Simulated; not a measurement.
**HfO$_{2}$, a known structure type with other elements, at an estimated volume**

```
Hf O
1.0
     0.00000    3.20144    3.20144
     3.20144    0.00000    3.20144
     3.20144    3.20144    0.00000
Hf O
2 4
Direct
  0.00000 0.00000 0.00000
  0.25000 0.25000 0.25000
  0.62500 0.62500 0.62500
  0.12500 0.62500 0.62500
  0.62500 0.62500 0.12500
  0.62500 0.12500 0.62500
```

The numbers come from plane-wave PAW DFT: PBE, no spin polarisation, 420 eV, 9×9×9 Γ-centred k points, fermi-dirac occupations (width 0.1 eV). Nothing was relaxed.

(1) Metal or insulator?

(2) Which element gives electrons and which takes them?

(3) What is the formation energy?

(4) Describe some of the short contacts.

(5) What does the stress say?

Origin: a known structure type with other elements, at an estimated volume, so it need not be a known compound. Caveats: many states at the Fermi level without spin polarisation, so a magnetic state may lie lower.

## Answers

(1) It is a metal, with about 7.7 states/eV a cell as the mean within 0.25 eV of the Fermi level, mostly O p (68 %) and Hf d (29 %).

(2) Bader charges in e: Hf +1.62, O -0.81. In the mean Hf gives up most and O takes most.

(3) 0.19 eV an atom against the elements' usual phases (free molecules for gases, crystals otherwise, with no correction for O₂ or N₂), so at this geometry it isn't bound against them. Relaxing would lower it.

(4) O–O at 2.26 Å: least valence density 0.26 e/Å³ and ELF 0.09 there. Hf–O at 2.65 Å: least valence density 0.20 e/Å³ and ELF 0.09 there. Hf–Hf at 2.77 Å: least valence density 0.33 e/Å³ and ELF 0.32 there. These are pseudo-fields; inside the PAW spheres they differ from the all-electron ones.

(5) The pressure is 1.0 GPa (compression positive), so with the atoms held at these fractions the cell would first expand.

The run behind this (6 atoms in its input) took 32 s (wall time) on one thread (processor not recorded). The program was a development build.
